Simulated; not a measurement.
Method: DFT PBE, scalar-relativistic, plane waves, PAW. All cells share a 420 eV cutoff and Γ-centred k meshes spaced at most about 0.3 Å⁻¹ (about 0.25 or finer for metals, 2π included). No spin polarisation.

These are static total energies at zero pressure.

Compare these two cells of Cs₃LuO₃, each relaxed at this level.

A.

```xyz
7
Lattice="4.0796 0.0000 0.0000 0.0000 4.0796 0.0000 0.0000 0.0000 12.7068" Properties=species:S:1:pos:R:3 pbc="T T T"
Cs    2.0398    2.0398    3.1601
Cs    2.0398    2.0398    9.5467
Cs    0.0000    0.0000    0.0000
Lu    0.0000    0.0000    6.3534
O     0.0000    0.0000    4.3310
O     0.0000    0.0000    8.3759
O     2.0398    2.0398    0.0000
```

B.

```xyz
7
Lattice="5.5449 0.0000 0.0000 0.0000 5.5449 0.0000 0.0000 0.0000 5.5449" Properties=species:S:1:pos:R:3 pbc="T T T"
Cs    0.0000    2.7725    0.0000
Cs    0.0000    0.0000    2.7725
Cs    2.7725    0.0000    0.0000
Lu    2.7725    2.7725    2.7725
O     2.7725    0.0000    2.7725
O     2.7725    2.7725    0.0000
O     0.0000    2.7725    2.7725
```

Problem. Which would you expect to be lower, and how large is the difference?

Solution. A is lower, by 61 meV/atom. A has space group P4/mmm (No. 123), 30.2 Å³/atom and no gap on its mesh; B has space group Pm-3m (No. 221), 24.4 Å³/atom and a gap of 0.79 eV. Counting O atoms around Cs and Lu (those within 1.25 times the shortest such distance or 1.15 times the sum of covalent radii; a slash parts the counts of unlike sites), A has Cs 4/5, Lu 2 and B has Cs 4, Lu 6. The lower one is the more open, so pressure narrows the difference. In A, Cs on a site of symmetry 4mm has 5 O at 3.11–3.16 Å, 8 Cs at 4.08–4.28 Å and 4 Lu at 4.30 Å; Lu is surrounded by 2 O at 2.02 Å, 4 Lu at 4.08 Å and 8 Cs at 4.30 Å; around O on a site of symmetry 4mm lie 1 Lu at 2.02 Å and 4 Cs at 3.11 Å; 2 more sites not described. In B, around Cs lie 4 O at 2.77 Å, 4 Lu at 3.92 Å and 8 Cs at 3.92 Å; around Lu lie 6 O at 2.77 Å and 12 Cs at 3.92 Å; around O lie 2 Lu at 2.77 Å and 4 Cs at 2.77 Å. Both come from invented guesses. The lowest form computed isn't among them: it has space group P1 (No. 1), 27.6 Å³/atom and lies 0.66 eV/atom below the best shown.

Kohn–Sham gaps at this level usually fall short of measured ones. Cells relaxed within their symmetry can be saddle points. Some structure types and database cells were kept out of the candidates from the start, so a known form may be missing.
